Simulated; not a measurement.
The elements of this relaxed trial crystal are hidden behind letters.

```
lattice vectors (Å)
   6.1715    0.0000    0.0000
  -3.0857    5.3446    0.0000
   0.0000    0.0000    6.2183
fractional positions
X 0.0252 0.6917 0.0000
X 0.3083 0.3335 0.0000
X 0.6665 0.9748 0.0000
X 0.6667 0.3333 0.5000
Z 0.0000 0.0000 0.5000
Q 0.9153 0.6266 0.3097
Q 0.9153 0.6266 0.6903
Q 0.3734 0.2887 0.6903
Q 0.3734 0.2887 0.3097
Q 0.3333 0.6667 0.0000
Q 0.7113 0.0847 0.3097
Q 0.7113 0.0847 0.6903
Q 0.0000 0.0000 0.0000
Q 0.3948 0.0519 0.0000
Q 0.6571 0.6052 0.0000
Q 0.9481 0.3429 0.0000
```

Method: DFT PBE, scalar-relativistic, plane waves, PAW. Settings of the last relaxation (16-atom cell): 420 eV, 6×6×6 k points, Gaussian smearing of 0.01 eV, collinear spin.

* Space group: P-6 (No. 174)
* Conventional cell: a = 6.171 Å, c = 6.218 Å
* Volume per atom: 12.82 Å³
* Density: 7.76 g/cm³
* Energy over the elements: −2.222 eV/atom
* Gap on the 6×6×6 mesh of the 16-atom cell: 0.21 eV
* Net moment per atom: 0.12 μB

Energies are uncorrected and count from the elements' standard states at the same level.

Question: X is a d-block element of period 6, Z is a d-block element of period 4 and Q is a p-block element of period 2. Which elements are they?

Answer: X = Ta, Z = Ni, Q = O, so the formula is Ta4NiO11. Density times volume gives a mean mass of 7.76 × 12.82/1.6605 = 59.9 u per atom, and this set has 59.9 u. Around Ta on a site of symmetry m lie 6 O at 1.96–2.06 Å and 1 O at 2.25 Å; Ni is surrounded by 6 O at 2.40 Å; O on a site of symmetry 1 has 2 Ta at 2.01–2.06 Å, 2 O at 2.37–2.46 Å and 1 Ni at 2.40 Å; 4 more sites not described. Other sets within the hints have nearly the same mass, so mass alone doesn't settle it; this one was computed.

Spin–orbit coupling, which can matter for Ta, is left out. Kohn–Sham gaps at this level usually fall short of measured ones. No Hubbard U is applied to the 3d shell of Ni. The magnetic state reached may not be the lowest. A structure relaxed within its symmetry needn't be a true minimum. Another cell of the same search, in Cmmm, lies 0.31 eV/atom lower, so this cell isn't the stable form at this level. Small gaps are read on the mesh alone, and bands can cross between its points.

Wall-clock times with 16 atoms in the input, where recorded: PBE single point, 8.7 s; PBE cell relaxation (2 runs), 54 s to 2.6 min each. They ran on 5 threads of Intel Xeon 6975P-C (Granite Rapids). Launch command: `dft run input.yaml --threads 5 --pin off --max-ram 17920MiB --backend cpu --events-out ev --progress --plain --runs-dir out`. Each time covers all that its run computed. The hosts were shared, so the times are rough. The program was a development build.
